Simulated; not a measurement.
All numbers below come from DFT PBE, scalar-relativistic, plane waves, PAW. All cells share a 420 eV cutoff and Γ-centred k meshes spaced at most about 0.3 Å⁻¹ (about 0.25 or finer for metals, 2π included). No spin polarisation.

Temperature and zero-point effects are left out.

Two relaxed structures of SiGe3Ru2:

A.

```
CELL_PARAMETERS angstrom
3.62934 0.00000 0.00000
0.00000 3.62934 0.00000
0.00000 0.00000 8.97691
ATOMIC_POSITIONS crystal
Si 0.00000 0.00000 0.00000
Ge 0.50000 0.50000 0.70589
Ge 0.50000 0.50000 0.29411
Ge 0.50000 0.50000 0.00000
Ru 0.00000 0.50000 0.50000
Ru 0.50000 0.00000 0.50000
```

B.

```
CELL_PARAMETERS angstrom
5.47869 0.00000 0.00000
-2.73934 4.74468 0.00000
0.00000 0.00000 3.95171
ATOMIC_POSITIONS crystal
Si 0.00000 0.00000 0.00000
Ge 0.50000 0.00000 0.50000
Ge 0.50000 0.50000 0.50000
Ge 0.00000 0.50000 0.50000
Ru 0.33333 0.66667 0.00000
Ru 0.66667 0.33333 0.00000
```

Question: Which form is favoured at zero pressure, and by what margin per atom?

Answer: B is lower, by 160 meV/atom. A has space group P4/mmm (No. 123), 19.7 Å³/atom and no gap on its mesh; B has space group P6/mmm (No. 191), 17.1 Å³/atom and no gap. The shortest distance is 2.57 Å (Si–Ge and Ru–Ru) in A and 2.53 Å (Ge–Ru) in B. The denser one is the lower, and pressure would at first widen the difference. Even the lower one lies +0.37 eV/atom against the reference forms of the elements (uncorrected), so neither is stable at this level. In A, around Si lie 4 Ge at 2.57 Å; Ge on a site of symmetry 4mm has 4 Ru at 2.59 Å and 1 Ge at 2.64 Å; around Ru lie 4 Ru at 2.57 Å and 4 Ge at 2.59 Å; 1 more site not described. In B, Si has 6 Ru at 3.16 Å and 12 Ge at 3.38 Å; Ge has 4 Ru at 2.53 Å, 4 Ge at 2.74 Å and 4 Si at 3.38 Å; around Ru lie 6 Ge at 2.53 Å, 3 Si at 3.16 Å and 3 Ru at 3.16 Å. Both come from invented guesses. The lowest form computed isn't among them: it has space group P-4m2 (No. 115), 15.6 Å³/atom and lies 0.51 eV/atom below the best shown.

Cells relaxed within their symmetry can be saddle points. Some structure types and database cells were kept out of the candidates from the start, so a known form may be missing.
